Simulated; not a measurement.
Input

```yaml
crystal:
  lattice:
    - [14.0, 0.0, 0.0]
    - [0.0, 14.4, 0.0]
    - [0.0, 0.0, 14.8]
  atoms:
    - { symbol: I, position: [0.5, 0.5, 0.5], spin: 1.0 }
  symmetry: { detect: false, time_reversal: true }
hamiltonian:
  xc: lda
  pseudopotentials:
    kind: paw
    paw:
      I: "pseudopotentials/I.paw"
basis:
  ecutwfc: 420
  fft_grid_basis: typed
kpoints:
  mp_grid: { grid: [1, 1, 1], shift: [0, 0, 0] }
magnetization:
  spin_polarized: true
scf:
  occupations: { method: fermi_dirac, width: 0.01 }
```

and its output:

```
Warning: the record states the generating functional pbe (its physics header spells it `PBE`), which answers neither for hamiltonian.xc's functional nor for the lda family's — results may be inconsistent (PPs are generated against a specific XC)
Engine: dft, aarch64-unknown-linux-gnu
Pseudopotentials: kind: paw
Pseudopotential: I, paw, valence charge 17, recommended cutoff 420 eV (normal) 
Functional definition: SPW92
  exchange = slater_x
  correlation = pw_c
Crystal: 1 atoms, lattice volume = 2983.680 Å³
Basis set: ecut = 420 eV, 58327 PW (Γ)
Bands: 13, of which v1, the nominal top of the filled ones, is band 9 counted from 1 (8 counted from 0)
Symmetry: 1 space group operations
k-points: 1
Non-local potential: I, projectors of the file, l = 0: 2, l = 1: 2, l = 2: 2, l = 3: 2
PAW form: soft (Blöchl's): semilocal exchange-correlation on the pseudo side does not see the compensation charge
PAW frozen core: I, regenerated for the run's functional, and the local potential with it (the file was generated under x = pbe(κ = 0.804, μ = 0.2195149727645171), c = pbe(β = 0.06672455060314922))
PAW one-centre angular grid: I, 590 points (default); XC on 64 Gauss nodes
Initial density: superposition of atomic densities (neutral atoms: chi_scale 0, normalization atom)
Starting moments: Σ|m| = 1 μB on 1 of 1 site
Initial wavefunctions: pseudopotential atomic-orbital guess
Functional: x = slater, c = lda
iter 1 solved again at ethr=1.96e-5 eV; its pass at ethr=3.10e-3 eV (dr2=3.34e-3 eV) is discarded
SCF iter   1: F=—  HF=-7353.886273 eV  |F-HF|=—  |Δ(HF+E_count)|=         —  Δρ=4.64e-3 (↑4.64e-3 ↓4.50e-3)  dr2=4.51e-3  dr2_m=5.69e-1  M=1.000 μB ∫|m|=1.000 μB  β_m=0.30  ethr=1.96e-5  ⟨swp⟩=3.5  Hψ=278  notcnv=0
eigensolver tolerance schedule calibrated: the retry pair's looser diagonalisation under-reported the residual by θ = 0.26 (0.12/decade); ethr = c·dr2/N_el runs at the constant in force after the calibration composes with the one it found (an armed cap, an earlier calibration), c = 7.1e-2
spin=Collinear: Resta preconditioning applied to the charge; magnetization (m = ρ↑ − ρ↓) channel mixes plain (no charge-response kernel on spin).
SCF iter   2: F=—  HF=-7353.936400 eV  |F-HF|=—  |Δ(HF+E_count)|=   5.01e-2  Δρ=3.28e-3 (↑3.28e-3 ↓3.18e-3)  dr2=1.40e-3  dr2_m=2.85e-1  M=1.000 μB ∫|m|=1.000 μB  β_m=0.30  ethr=1.90e-5  ⟨swp⟩=4.0  Hψ=56  notcnv=0
spin-set hold released at iteration 2 (site moments show no strong build): the magnetisation degrees of freedom join the quasi-Newton model from the next iteration; the mixer history was kept
SCF iter   3: F=—  HF=-7353.961742 eV  |F-HF|=—  |Δ(HF+E_count)|=   2.53e-2  Δρ=2.30e-3 (↑2.30e-3 ↓2.27e-3)  dr2=4.87e-5  dr2_m=1.42e-1  M=1.000 μB ∫|m|=1.000 μB  β_m=0.06  ethr=5.89e-6  ⟨swp⟩=3.0  Hψ=54  notcnv=0
SCF iter   4: F=—  HF=-7353.970845 eV  |F-HF|=—  |Δ(HF+E_count)|=   9.10e-3  Δρ=1.85e-3 (↑1.85e-3 ↓1.83e-3)  dr2=5.88e-5  dr2_m=9.25e-2  M=1.000 μB ∫|m|=1.000 μB  β_m=0.41  ethr=2.04e-7  ⟨swp⟩=2.5  Hψ=51  notcnv=0
SCF iter   5: F=—  HF=-7353.987178 eV  |F-HF|=—  |Δ(HF+E_count)|=   1.63e-2  Δρ=3.85e-4 (↑3.75e-4 ↓3.85e-4)  dr2=2.03e-4  dr2_m=3.91e-3  M=1.000 μB ∫|m|=1.000 μB  β_m=0.49  ethr=2.04e-7  ⟨swp⟩=4.0  Hψ=64  notcnv=0
...
iter 13 did not close the SCF: its close was put off for the readings that it lacked (scf_convergence_deferred on its scf_iter line)
SCF iter  13: F=-7353.987955 eV  HF=-7353.987955 eV  |F-HF|=1.62e-8  |Δ(HF+E_count)|=   2.28e-7  Δρ=5.91e-7 (↑1.14e-7 ↓5.91e-7)  dr2=1.15e-8  dr2_m=2.36e-9  M=1.000 μB ∫|m|=1.000 μB  β_m=0.57  ethr=4.20e-10  ⟨swp⟩=1.5  Hψ=65  notcnv=0
SCF iter  14: F=—  HF=-7353.987955 eV  |F-HF|=—  |Δ(HF+E_count)|=   8.32e-9  Δρ=1.78e-6 (↑6.01e-8 ↓1.78e-6)  dr2=1.23e-7  dr2_m=2.04e-8  M=1.000 μB ∫|m|=1.000 μB  β_m=0.68  ethr=4.83e-11  ⟨swp⟩=1.5  Hψ=27  notcnv=0  recentre
iter 15 did not close the SCF: its close was put off for the readings that it lacked (scf_convergence_deferred on its scf_iter line)
SCF iter  15: F=-7353.987955 eV  HF=-7353.987955 eV  |F-HF|=3.49e-8  |Δ(HF+E_count)|=   1.28e-9  Δρ=1.56e-6 (↑4.43e-8 ↓1.56e-6)  dr2=9.33e-8  dr2_m=1.60e-8  M=1.000 μB ∫|m|=1.000 μB  β_m=0.42  ethr=4.83e-11  ⟨swp⟩=1.5  Hψ=65  notcnv=0
iter 16 met the thresholds in force, and the SCF goes on: an eigenvalue changes by 6.81 meV, over its tolerance of 1.00 meV (output.eigenvalues, Limitations)
SCF iter  16: F=-7353.987955 eV  HF=-7353.987955 eV  |F-HF|=3.37e-11  |Δ(HF+E_count)|=   3.33e-9  Δρ=6.38e-8 (↑1.74e-8 ↓6.38e-8)  dr2=2.24e-10  dr2_m=1.87e-11  M=1.000 μB ∫|m|=1.000 μB  β_m=0.71  ethr=4.83e-11  ⟨swp⟩=1.5  Hψ=61  notcnv=0
iter 17 met the thresholds in force, and the SCF goes on: an eigenvalue changes by 1.16 meV, over its tolerance of 1.00 meV (output.eigenvalues, Limitations)
SCF iter  17: F=-7353.987955 eV  HF=-7353.987955 eV  |F-HF|=3.08e-10  |Δ(HF+E_count)|=  1.06e-10  Δρ=1.56e-7 (↑8.56e-9 ↓1.56e-7)  dr2=8.95e-10  dr2_m=1.67e-10  M=1.000 μB ∫|m|=1.000 μB  β_m=1.00  ethr=1.00e-12  ⟨swp⟩=2.0  Hψ=65  notcnv=0
Mixer restart at iter 17: flushing history
SCF iter  18: F=-7353.987955 eV  HF=-7353.987955 eV  |F-HF|=3.52e-8  |Δ(HF+E_count)|=   3.04e-9  Δρ=1.56e-6 (↑3.87e-8 ↓1.56e-6)  dr2=9.42e-8  dr2_m=1.59e-8  M=1.000 μB ∫|m|=1.000 μB  ethr=1.00e-12  ⟨swp⟩=1.0  Hψ=83  notcnv=0
SCF 1 converged in 18 iterations: F = -7353.987955 eV  dr2 = 9.42e-8
iteration 18: the least curvature of the free energy that was read at this close is 0.562 (0.981 in the run's own bands): not negative
smearing (spin ↓): bands 6 to 8 share 2.000 electrons (bands counted from 0; each is filled to between 0.6664 and 0.6669 of a full level; at each k-point the levels lie within 2.1e-5 eV, against a smearing width of 0.0100 eV). The entropy term TS of this state is 0.0191 eV
SCF converged after 18 iterations
an eigenvalue changed by more than its tolerance at an iteration that met the thresholds in force, so the SCF went on 2 times, its first undamped step at iteration 17: the last check found none over its tolerance
Magnetization: 1.0000 μB (9.0000 up, 8.0000 down)
Absolute magnetization: 1.0016 μB (∫|ρ↑−ρ↓|, with the PAW one-centre terms)
Spin contamination: 0.0004 ħ² per cell (⟨S²⟩ above its minimum at these occupations)
Per-site moments (μB) at R_I (Å): [(0.9999999739696496, 5.775)]
Free energy (F): -7353.987955 eV
Harris-Foulkes:  -7353.987955 eV  (|F-HF|=3.52e-8)
Internal energy: -7353.968860 eV  (E = F + TS)
E sigma→0 (E₀):  -7353.978408 eV
Entropy (-TS):   -0.019095 eV (-19.095 meV/atom)
Fermi energy:    -6.801006 eV
--- Per-component energies (eV) ---
  E_band       = -572.081179
  E_kinetic    = 188.683608
  E_local      = -4395.631973  (includes V_loc(G=0)·N_el)
  E_nonlocal   = -86.704581
  E_hartree    = 2132.232874
  E_xc         = -125.038703
  E_vxc        = -125.676771  (∫ρ·V_xc dr)
  E_paw        = -4658.528144  (= ΣΔE_a)
  E_vpaw       = -417.217258  (= ΣTr[D̂ρ^β])
  E_aug_tail   = 0.000060  (compensation charges beyond the density's cutoff)
  E_ewald      = -409.763215
  E_core_change = 0.781215  (= ΣΔE_core)
  E_smearing   = -0.019095  (= −TS)
  E_closure    = 0.000000  (closes the sum)
  Σ components = -7353.987955   (vs F -7353.987955, Δ=0.00e0)
--- Band table (eV) ---
  k-point 0 ↑: bands = ["-50.2134", "-50.2134", "-50.2134", "-50.2134", "-50.2134", "-17.7387", "-7.3244", "-7.3243", "-7.3243", "-0.4263", "0.3977", "0.5887", "0.6188"]
  k-point 0 ↓: bands = ["-50.0961", "-50.0961", "-50.0961", "-50.0961", "-50.0960", "-17.2063", "-6.8079", "-6.8079", "-6.8079", "-0.3679", "0.4190", "0.6055", "0.6366"]
```

Time and hardware: the run behind this took 36 s on 2 threads (processor not recorded). The program was a development build.
